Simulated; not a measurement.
Equation of state of lead, omega (AlB2-type)

All numbers below come from an electronic-structure code, DFT, LDA (PW92), plane waves (420 eV) with PAW, scalar-relativistic. (PAW data from PBE, frozen cores regenerated.)

The cell is scaled uniformly from the relaxed one, with fractional coordinates and shape fixed. Energies are extrapolated to zero smearing, pressures are those at the given smearing. Magnetic state: spin not included.

```json
{"V (Å³/atom)": "25.696", "E − E₀ (meV/atom)": "89.6", "P (GPa)": "9.16"}
{"V (Å³/atom)": "26.864", "E − E₀ (meV/atom)": "37.0", "P (GPa)": "5.40"}
{"V (Å³/atom)": "28.032", "E − E₀ (meV/atom)": "8.9", "P (GPa)": "2.44"}
{"V (Å³/atom)": "29.200", "E − E₀ (meV/atom)": "0.0", "P (GPa)": "0.10"}
{"V (Å³/atom)": "30.368", "E − E₀ (meV/atom)": "6.5", "P (GPa)": "-1.77"}
{"V (Å³/atom)": "31.536", "E − E₀ (meV/atom)": "25.1", "P (GPa)": "-3.24"}
{"V (Å³/atom)": "32.704", "E − E₀ (meV/atom)": "53.3", "P (GPa)": "-4.41"}
```

Task: Fit a third-order Birch-Murnaghan equation.

Result: V₀ = 29.25 Å³/atom, B₀ = 52 GPa, B₀′ = 4.8.

Cost: 7 timed runs behind this (inputs of 3 atoms) took 3.5 to 4.8 s of wall time each (median 3.8 s), on 2 threads of Arm Neoverse V2. The hosts were shared with other jobs. The program was a development build.
